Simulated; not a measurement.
Calculated O-17 NMR of the central transition for P2O5

Cell: a COD entry whose atoms were relaxed with PBE, the cell held.

Space group Pnma (No. 62); a = 9.2300, b = 4.9400, c = 7.1800 Å.

```
site  Wyckoff  site symmetry       x       y       z
  P1       4c            .m.  0.7388  0.2500  0.2010
  P5       4c            .m.  0.9039  0.2500  0.8406
  O9       4c            .m.  0.8580  0.2500  0.3331
 O13       4c            .m.  0.7720  0.2500  0.9826
 O17       8d              1  0.6307  0.9983  0.2072
 O25       4c            .m.  0.0526  0.2500  0.9117
```

One atom of each set is listed.

Level of theory: DFT, r2SCAN, plane waves and PAW, scalar-relativistic, 500 eV cutoff, Γ-centred 3×5×4 k-points, Fermi–Dirac smearing 0.01 eV.

O-17 has I = 5/2 and Q = -25.58 mb (Pyykkö 2018); at 35.2 T its Larmor frequency is ν₀ = 203.3 MHz. Only the quadrupole interaction is simulated: positions count from each site's isotropic chemical shift, and J coupling is left out, as are shift anisotropy and dipolar coupling, which fast spinning averages.

Task: Give C_Q, η, the quadrupolar product P_Q = |C_Q|(1 + η²/3)^½, the second-order isotropic shift and the breadth of the pattern (fast magic-angle spinning) for each O site.

Result: 

| site | first shell | C_Q (MHz) | η | P_Q (MHz) | δ_QIS (ppm) | breadth (kHz) |
| --- | --- | --- | --- | --- | --- | --- |
| O9 | 1 P at 1.45 Å | -4.72 | 0.16 | 4.74 | -3.26 | 1.49 |
| O13 | 2 P at 1.59–1.60 Å, angle 141° | -9.43 | 0.28 | 9.55 | -13.3 | 6.17 |
| O17 | 2 P at 1.59 Å, angle 138° | -9.47 | 0.31 | 9.61 | -13.4 | 6.26 |
| O25 | 1 P at 1.46 Å | -5.39 | 0.17 | 5.42 | -4.26 | 1.94 |

δ_QIS = −(ν_Q²/30ν₀²)[I(I+1) − 3/4](1 + η²/3) × 10⁶ ppm with ν_Q = 3|C_Q|/[2I(2I−1)]; it falls as 1/B₀² in ppm, and the breadth as 1/B₀ in kHz.

At O9 and O25 V_zz points along its bond to P (within 2°) in each case. At O13 and O17 V_zz runs parallel to the line that joins its two neighbours (within 1°) in each case.

At this cell the principal stresses reach 5 GPa in size with r2SCAN, which can matter for small gradients. The largest force is 0.8 eV/Å, so the atoms aren't at the calculated equilibrium and relaxing them would move these values. The database positions were far from equilibrium, so the relaxed structure may not be the compound's real one.

Timing: the run behind this (28 atoms in its input) took 78 s (wall time) on 4 threads of Arm Neoverse N1, with a peak memory of 2.1 GiB. Command: `dft run input.yaml --threads 4 --pin off --max-ram 8192MiB --backend cpu --events-out ev --progress --plain --runs-dir out`. The host was shared with other jobs. The program was a development build.
